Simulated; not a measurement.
All numbers below come from an electronic-structure code, DFT PBE, scalar-relativistic, plane waves, PAW. All cells share a 420 eV cutoff and Γ-centred k meshes spaced at most about 0.3 Å⁻¹ (about 0.25 or finer for metals, 2π included). No spin polarisation.

Each guess is relaxed in cell and atoms at zero pressure, on a coarse mesh first where it starts far from rest and then on a converged one. The steps can't lower the symmetry of the start, but it can rise. Energies are static (0 K, no zero-point motion).

Two unrelaxed guesses for Sr₂Ge₂As:

A.

```yaml
crystal:
  lattice:
    - [4.71217, 0.00000, 0.00000]
    - [-2.35609, 4.08086, 0.00000]
    - [0.00000, 0.00000, 6.25398]
  atoms:
    - { symbol: Sr, position: [0.33333, 0.66667, 0.81442] }
    - { symbol: Sr, position: [0.66667, 0.33333, 0.18558] }
    - { symbol: Ge, position: [0.00000, 0.00000, 0.17155] }
    - { symbol: Ge, position: [0.00000, 0.00000, 0.82845] }
    - { symbol: As, position: [0.00000, 0.00000, 0.50000] }
```

B.

```yaml
crystal:
  lattice:
    - [4.38076, 0.00000, 0.00000]
    - [-2.19038, 3.79385, 0.00000]
    - [0.00000, 0.00000, 8.56647]
  atoms:
    - { symbol: Sr, position: [0.00000, 0.00000, 0.70553] }
    - { symbol: Sr, position: [0.00000, 0.00000, 0.29447] }
    - { symbol: Ge, position: [0.66667, 0.33333, 0.50000] }
    - { symbol: Ge, position: [0.33333, 0.66667, 0.00000] }
    - { symbol: As, position: [0.66667, 0.33333, 0.00000] }
```

**Question.** Which guess leads to the lower structure, and by how much?

**Answer.** B ends lower, by 20 meV/atom. A: P-3m1 at 24.1 Å³/atom → P-3m1 at 34.6 Å³/atom; B: P-6m2 at 28.5 Å³/atom → P-6m2 at 30.6 Å³/atom. Counting As or Ge atoms around Sr (for each partner element, those within 1.25 times its shortest distance or 1.15 times the sum of covalent radii, where it is the nearest in units of that sum or under 1.3), the end of A has Sr 6 and the end of B has Sr 9. The end of A holds Ge–Ge pairs (shortest 2.31 Å); in the end of B the shortest Ge–Ge distance is 4.40 Å. End of A. Conventional cell: a = 5.056 Å, c = 7.825 Å. Sr is surrounded by 3 Ge at 3.14 Å and 3 As at 3.33 Å; around Ge lie 1 Ge at 2.31 Å, 1 As at 2.76 Å and 3 Sr at 3.14 Å; around As lie 2 Ge at 2.76 Å and 6 Sr at 3.33 Å. End of B. Conventional cell: a = 4.404 Å, c = 9.099 Å. Around Sr lie 6 Ge at 3.37–3.46 Å and 3 As at 3.46 Å; Ge on its first site is surrounded by 6 Sr at 3.37 Å; As has 3 Ge at 2.54 Å and 6 Sr at 3.46 Å; 1 more site not described.

Ends held by symmetry can be saddle points. Neither end is the lowest form computed: that has space group P-3m1 (No. 164) and lies 282 meV/atom below the better end. The k mesh leaves some 4 meV/atom of noise in the energy of each metallic cell. Some candidate types were left out of the draw beforehand, so a known form may be missing.
